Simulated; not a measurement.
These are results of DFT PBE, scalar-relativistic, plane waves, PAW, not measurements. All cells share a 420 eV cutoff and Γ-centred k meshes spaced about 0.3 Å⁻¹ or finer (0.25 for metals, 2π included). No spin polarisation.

Temperature and zero-point effects are left out.

Two forms of CaZr2N2 were relaxed alike.

A.

```cif
data_structure
_symmetry_space_group_name_H-M 'P6_3mc'
_symmetry_Int_Tables_number 186
_cell_length_a 3.3019
_cell_length_b 3.3019
_cell_length_c 16.8804
_cell_angle_alpha 90.000
_cell_angle_beta 90.000
_cell_angle_gamma 120.000
_cell_volume 159.39
loop_
_atom_site_label
_atom_site_type_symbol
_atom_site_symmetry_multiplicity
_atom_site_Wyckoff_symbol
_atom_site_fract_x
_atom_site_fract_y
_atom_site_fract_z
_atom_site_occupancy
Ca1 Ca 2 a 0.00000 0.00000 0.49653 1
Zr1 Zr 2 b 0.33333 0.66667 0.18451 1
Zr2 Zr 2 b 0.33333 0.66667 0.83489 1
N1 N 2 b 0.33333 0.66667 0.41034 1
N2 N 2 a 0.00000 0.00000 0.25805 1
```

B.

```cif
data_structure
_symmetry_space_group_name_H-M 'I4/mmm'
_symmetry_Int_Tables_number 139
_cell_length_a 3.2580
_cell_length_b 3.2580
_cell_length_c 14.8911
_cell_angle_alpha 90.000
_cell_angle_beta 90.000
_cell_angle_gamma 90.000
_cell_volume 158.07
loop_
_atom_site_label
_atom_site_type_symbol
_atom_site_symmetry_multiplicity
_atom_site_Wyckoff_symbol
_atom_site_fract_x
_atom_site_fract_y
_atom_site_fract_z
_atom_site_occupancy
Ca1 Ca 2 a 0.00000 0.00000 0.00000 1
Zr1 Zr 4 e 0.50000 0.50000 0.17712 1
N1 N 4 e 0.50000 0.50000 0.32752 1
```

**Question.** Which would you expect to be lower, and how large is the difference?

**Answer.** They are level within the accuracy (5 meV/atom apart, with A the lower in these runs). A has space group P6_3mc (No. 186), 15.9 Å³/atom and no gap on its mesh; B has space group I4/mmm (No. 139), 15.8 Å³/atom and no gap. Counting N atoms around Ca and Zr (those within 1.25 times the shortest such distance or 1.15 times the sum of covalent radii; a slash parts the counts of unlike sites), A has Ca 3, Zr 3/6 and B has Ca 2, Zr 5. In A, Ca is surrounded by 3 N at 2.40 Å, 6 Ca at 3.30 Å, 3 Zr at 3.33 Å and 3 Zr at 3.70 Å; Zr on its first site has 3 N at 2.27 Å, 9 Zr at 3.17–3.30 Å and 3 Ca at 3.70 Å; N on its first site is surrounded by 3 Zr at 2.29 Å and 3 Ca at 2.40 Å; 2 more sites not described. In B, Ca is surrounded by 2 N at 2.57 Å, 4 Ca at 3.26 Å and 8 Zr at 3.50 Å; around Zr lie 5 N at 2.24–2.30 Å, 8 Zr at 3.17–3.26 Å and 4 Ca at 3.50 Å; N has 5 Zr at 2.24–2.30 Å and 1 Ca at 2.57 Å. Both come from trial cells of a structure search.

For metals, differences of a few meV/atom aren't resolved. Trial moments fell under 0.15 μB along the way in P6_3mc and I4/mmm; another start might hold them. With atoms moved at random, A came back. B had no clear such test and can be a saddle point.

Wall time of the runs, where recorded: PBE single point (2 runs, 5 to 10 atoms), 12 to 22 s each on one thread; PBE cell relaxation (2 runs, 5 to 10 atoms), 2.1 min each on one thread; PBE phonon run, 20 min on 3 threads. They ran on Intel Xeon 6975P-C (Granite Rapids). Launch command of the longest: `dft run input.yaml --threads 3 --pin off --max-ram 7680MiB --backend cpu --events-out ev --progress --plain --runs-dir out`. Each time covers all that its run computed. The hosts were shared with other jobs. The program was a development build.
